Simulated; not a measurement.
## Two states of SrCrF6

```
CELL_PARAMETERS angstrom
3.62961 2.09620 2.33688
-3.62948 2.09545 2.33736
-0.00059 -4.19319 2.33850
ATOMIC_POSITIONS crystal
Sr 0.49932 0.49236 0.52046
F 0.29017 0.87916 0.27974
F 0.23295 0.23498 0.87817
F 0.87478 0.28391 0.26753
F 0.71324 0.14182 0.74598
F 0.12749 0.72287 0.75825
F 0.72480 0.74143 0.12705
Cr 0.04165 0.96919 0.01240
```

Level: r2SCAN; 500 eV; 4×4×4 (shifted by 0.5, 0.5, 0.5 steps) mesh; fermi-dirac occupations (width 0.1 eV); the program, fixed geometry.

State A: no moments (no spin polarisation). State B: Cr8 up (collinear spin).

Task: Compare the two self-consistent states.

Result: State B is lower by 199.1 meV an atom at zero smearing; in free energy at this smearing B lies -182.0 meV an atom from A.

```csv
state,free energy (meV/atom),largest moment in a small sphere (μB),net moment (μB/cell),gap on mesh (eV),pressure (GPa),largest force (eV/Å)
A,182.0,0.00,0.00,0.03 (under the smearing),-3.8,6.03
B,0.0,1.58,2.01,0.65,-3.0,6.10
```

Origin: a strained cell with displaced atoms, so it need not be a known compound. Caveats: an odd or shifted mesh can miss the band edges, so this level's true gap may be smaller; atoms or cell far from equilibrium; the Fermi level lies in a narrow band between gaps, which spin or distortion may split; the k mesh is coarse if the cell is a metal.

Cost: of two timed runs behind this (inputs of 8 atoms), the shorter needed 50 s of wall time and the longer 1.9 min, on one thread (processor not recorded). The program was a development build.
